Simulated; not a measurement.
Input

```yaml
crystal:
  lattice:
    - [2.6338933976, 0.0, 0.0]
    - [0.0, 2.6338933976, 0.0]
    - [0.0, 0.0, 2.6338933976]
  atoms:
    - { symbol: Ni, position: [0.0, 0.0, 0.0], spin: -0.545 }
    - { symbol: Ni, position: [0.5, 0.5, 0.5], spin: -0.545 }
hamiltonian:
  xc: pbesol
  pseudopotentials:
    kind: paw
    paw:
      Ni: "pseudopotentials/Ni.paw"
basis:
  ecutwfc: 420
  fft_grid_basis: typed
kpoints:
  mp_grid: { grid: [13, 13, 13], shift: [0, 0, 0] }
magnetization:
  spin_polarized: true
scf:
  occupations: { method: fermi_dirac, width: 0.05 }
  lower_state_search: "off"
output:
  stress: true
  write_density: true
  write_potential: true
  elf: true
  volumetric_format: npy
```

and its output:

```
Warning: the record states the generating functional pbe (its physics header spells it `PBE`), which answers neither for hamiltonian.xc's functional nor for the pbesol family's — results may be inconsistent (PPs are generated against a specific XC)
Engine: dft, aarch64-unknown-linux-gnu
Pseudopotentials: kind: paw
Pseudopotential: Ni, paw, valence charge 18, recommended cutoff 420 eV (normal) 
Functional definition: PBEsol
  exchange = pbesol_x
  correlation = pbesol_c
Crystal: 2 atoms, lattice volume = 18.272 Å³
Basis set: ecut = 420 eV, 365 PW (Γ)
Bands: 23, of which v1, the nominal top of the filled ones, is band 18 counted from 1 (17 counted from 0)
Symmetry: 96 space group operations
Space group: Im-3m (ITA 229), of the structure as read, at distance tolerance 2.6e-5 Å
Magnetic group: BNS 229.140 (UNI 1642), of the structure as read, at distance tolerance 2.6e-5 Å
k-points: 84 of 2197
Non-local potential: Ni, projectors of the file, l = 0: 3, l = 1: 2, l = 2: 3, l = 3: 1
PAW form: soft (Blöchl's): semilocal exchange-correlation on the pseudo side does not see the compensation charge
PAW frozen core: Ni, regenerated for the run's functional, and the local potential with it (the file was generated under x = pbe(κ = 0.804, μ = 0.2195149727645171), c = pbe(β = 0.06672455060314922))
PAW one-centre angular grid: Ni, 590 points (default); XC on 64 Gauss nodes
Initial density: superposition of atomic densities (chi_scale 0.1, normalization cell)
Starting moments: Σ|m| = 1.09 μB on 2 of 2 sites
Initial wavefunctions: pseudopotential atomic-orbital guess
Functional: x = pbesol(κ = 0.804, μ = 0.12345679012345678), c = pbesol(β = 0.046)
iter 1 solved again at ethr=1.99e-4 eV; its pass at ethr=3.10e-3 eV (dr2=7.15e-2 eV) is discarded
SCF iter   1: F=—  HF=-11609.434019 eV  |F-HF|=—  |Δ(HF+E_count)|=         —  Δρ=2.27e-2 (↑1.87e-2 ↓2.27e-2)  dr2=7.18e-2  dr2_m=2.62e-2  M=-0.793 μB ∫|m|=0.814 μB  β_m=0.30  ethr=1.99e-4  ⟨swp⟩=1.0  Hψ=19779  notcnv=0
SCF iter   2: F=—  HF=-11609.416058 eV  |F-HF|=—  |Δ(HF+E_count)|=   1.80e-2  Δρ=1.67e-2 (↑1.67e-2 ↓1.06e-2)  dr2=7.70e-3  dr2_m=1.78e-2  M=-0.766 μB ∫|m|=0.796 μB  β_m=0.30  ethr=1.99e-4  ⟨swp⟩=2.0  Hψ=6069  notcnv=0
SCF iter   3: F=—  HF=-11609.426257 eV  |F-HF|=—  |Δ(HF+E_count)|=   1.02e-2  Δρ=1.43e-2 (↑1.43e-2 ↓7.56e-3)  dr2=5.15e-3  dr2_m=1.39e-2  M=-0.738 μB ∫|m|=0.776 μB  β_m=0.30  ethr=2.14e-5  ⟨swp⟩=2.0  Hψ=6356  notcnv=0
SCF iter   4: F=—  HF=-11609.442398 eV  |F-HF|=—  |Δ(HF+E_count)|=   1.61e-2  Δρ=9.74e-3 (↑9.74e-3 ↓6.48e-3)  dr2=1.75e-3  dr2_m=1.08e-2  M=-0.714 μB ∫|m|=0.758 μB  β_m=0.30  ethr=1.43e-5  ⟨swp⟩=2.2  Hψ=7781  notcnv=0
SCF iter   5: F=—  HF=-11609.444635 eV  |F-HF|=—  |Δ(HF+E_count)|=   2.24e-3  Δρ=8.85e-3 (↑8.85e-3 ↓6.14e-3)  dr2=1.03e-3  dr2_m=9.27e-3  M=-0.690 μB ∫|m|=0.738 μB  β_m=0.30  ethr=4.86e-6  ⟨swp⟩=1.0  Hψ=4072  notcnv=0
SCF iter   6: F=—  HF=-11609.445898 eV  |F-HF|=—  |Δ(HF+E_count)|=   1.26e-3  Δρ=7.43e-3 (↑6.49e-3 ↓7.43e-3)  dr2=9.20e-5  dr2_m=8.09e-3  M=-0.668 μB ∫|m|=0.719 μB  β_m=0.30  ethr=2.87e-6  ⟨swp⟩=2.2  Hψ=6926  notcnv=0
...
SCF 1 converged in 24 iterations: F = -11609.455669 eV  dr2 = 3.68e-13
SCF converged after 24 iterations
Magnetization: 0.0000 μB (18.0000 up, 18.0000 down)
Absolute magnetization: 0.0000 μB (∫|ρ↑−ρ↓|, with the PAW one-centre terms)
Spin contamination: 0.0000 ħ² per cell (⟨S²⟩ above its minimum at these occupations)
Per-site moments (μB) at R_I (Å): [(1.7757380065604665e-6, 0.9409201696874542), (1.7757380064246797e-6, 0.9409201696874542)]
Free energy (F): -11609.455669 eV
Harris-Foulkes:  -11609.455669 eV  (|F-HF|=0.00e0)
Internal energy: -11609.432331 eV  (E = F + TS)
E sigma→0 (E₀):  -11609.444000 eV
Entropy (-TS):   -0.023338 eV (-11.669 meV/atom)
Fermi energy:    22.150706 eV
--- Per-component energies (eV) ---
  E_band       = -428.743411
  E_kinetic    = 573.498838
  E_local      = -6289.539878  (includes V_loc(G=0)·N_el)
  E_nonlocal   = 1272.251579
  E_hartree    = 2640.892757
  E_xc         = -172.623782
  E_vxc        = -223.535217  (∫ρ·V_xc dr)
  E_paw        = -3188.036693  (= ΣΔE_a)
  E_vpaw       = -1043.205051  (= ΣTr[D̂ρ^β])
  E_aug_tail   = 0.000867  (compensation charges beyond the density's cutoff)
  E_ewald      = -6446.270596
  E_core_change = 0.394578  (= ΣΔE_core)
  E_smearing   = -0.023338  (= −TS)
  E_closure    = 0.000000  (closes the sum)
  Σ components = -11609.455669   (vs F -11609.455669, Δ=0.00e0)
--- Stress (GPa, compression-positive) ---
       40.114208       0.000000       0.000000
        0.000000      40.114208       0.000000
       -0.000000       0.000000      40.114208
  P = ⅓ Tr σ = 40.1142 GPa (401.142 kbar)
--- Band table (eV; the first three rows and the last of 168) ---
  k-point 0 ↑: bands = ["-80.8793", "-80.7396", "-41.4881", "-41.4881", "-41.4881", "-41.1781", "-41.1781", "-41.1781", "11.9007", "16.9727", "16.9727", "19.6879", "19.6879", "19.6879", "21.4327", "21.4327", "22.3910", "22.3910", "22.3910", "33.0348", "33.0348", "33.0348", "39.6177"]
  k-point 1 ↑: bands = ["-80.8769", "-80.7413", "-41.4874", "-41.4833", "-41.4833", "-41.1865", "-41.1823", "-41.1823", "12.0411", "17.0268", "17.0350", "19.6854", "19.6854", "19.7257", "21.3680", "21.4581", "22.2707", "22.2707", "22.3504", "32.0702", "33.3055", "33.3055", "39.6569"]
  k-point 2 ↑: bands = ["-80.8701", "-80.7464", "-41.4848", "-41.4694", "-41.4694", "-41.2106", "-41.1949", "-41.1949", "12.4556", "17.1712", "17.2190", "19.6833", "19.6833", "19.8372", "21.1771", "21.5310", "21.9502", "21.9502", "22.2311", "30.0653", "34.0697", "34.0697", "39.7772"]
  k-point 83 ↓: bands = ["-80.7935", "-80.7933", "-41.4382", "-41.4132", "-41.4132", "-41.3615", "-41.3615", "-41.3364", "18.2684", "18.3926", "18.3926", "18.5703", "18.5703", "18.6085", "21.6930", "21.6930", "21.6932", "21.6932", "29.6660", "30.7754", "30.7754", "32.5067", "32.5067"]
```

The PBEsol equation of state behind this (2 atoms in its input) took 8.7 s (wall time) on 2 threads of Arm Neoverse V1. The host was shared with other jobs. The program was a development build.
